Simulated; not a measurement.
All numbers below come from an electronic-structure code, DFT PBE, scalar-relativistic, plane waves, PAW. All cells share a 420 eV cutoff and Γ-centred k meshes spaced about 0.3 Å⁻¹ or finer (0.25 for metals, 2π included). No spin polarisation.

All energies are static (0 K, no zero-point motion).

Compare these two cells of Sn3O2, each relaxed at this level.

A.

```
Sn O
1.0
    -1.87491    1.87491    6.78941
     1.87491   -1.87491    6.78941
     1.87491    1.87491   -6.78941
Sn O
3 2
Direct
  0.66041 0.66041 0.00000
  0.33959 0.33959 0.00000
  0.00000 0.00000 0.00000
  0.25000 0.75000 0.50000
  0.75000 0.25000 0.50000
```

B.

```
Sn O
1.0
     3.78627    0.00000    0.00000
     0.00000    3.78627    0.00000
     0.00000    0.00000   14.80722
Sn O
6 4
Direct
  0.00000 0.50000 0.25362
  0.50000 0.00000 0.09252
  0.50000 0.00000 0.74638
  0.00000 0.50000 0.90748
  0.50000 0.00000 0.43455
  0.00000 0.50000 0.56545
  0.50000 0.50000 0.17198
  0.00000 0.00000 0.17198
  0.50000 0.50000 0.82802
  0.00000 0.00000 0.82802
```

**Question.** Which is lower in energy, and by how much?

**Answer.** B is lower, by 98 meV/atom. A has space group I4/mmm (No. 139), 19.1 Å³/atom and no gap on its mesh; B has space group P4/nmm (No. 129), 21.2 Å³/atom and no gap. Counting O atoms around Sn (those within 1.25 times the shortest such distance or 1.15 times the sum of covalent radii; the shortest distance is added where it is long for a bond; a slash parts the counts of unlike sites), A has Sn 4/8 from 3.9 Å and B has Sn 4/4 from 4.3 Å. Both come from trial cells of a structure search.

No dispersion correction is applied, so the spacing and binding between layers, chains or molecules are poorly described (P4/nmm), and this can change margins and order among such cells. B has imaginary phonons (to 66i cm⁻¹ on its k mesh, which matters in a metal), so it may be a saddle point. Other cells relaxed within their symmetry can be saddle points.

Both cells are better read as intergrowths of SnO and elemental tin than as a uniform suboxide. The coordinates show litharge-like SnO layers, in which each tin caps a square of four oxygens, separated by tin with no oxygen in bonding range: its nearest oxygens lie at 3.9 Å in A and 4.3 Å in B. Formally, this is Sn(II) beside Sn(0), and the missing gap probably reflects partly filled 5p bands of the oxygen-free tin.

The cells differ in how the layers are stacked. A alternates single tin sheets with SnO layers, whereas B gathers the tin into double sheets and lets SnO layers face each other, as in SnO itself. The 98 meV/atom preference for B therefore probably comes from stronger Sn–Sn bonding within the double sheet and less contact between metal and lone-pair-bearing oxide surfaces. That suggests a tendency to separate into tin and SnO, but the comparison ranks only these two arrangements and doesn't test either against that mixture.

Wall times, where recorded: PBE cell relaxation (2 runs, 5 to 10 atoms), 59 s to 3.7 min each on one thread; PBE phonon run, 20 min on 3 threads. They ran on Arm Neoverse V2. Launch command of the longest: `dft run input.yaml --threads 3 --pin off --max-ram 7680MiB --backend cpu --events-out ev --progress --plain --runs-dir out`. This isn't a like-for-like benchmark. The hosts were shared with other jobs. The program was a development build.
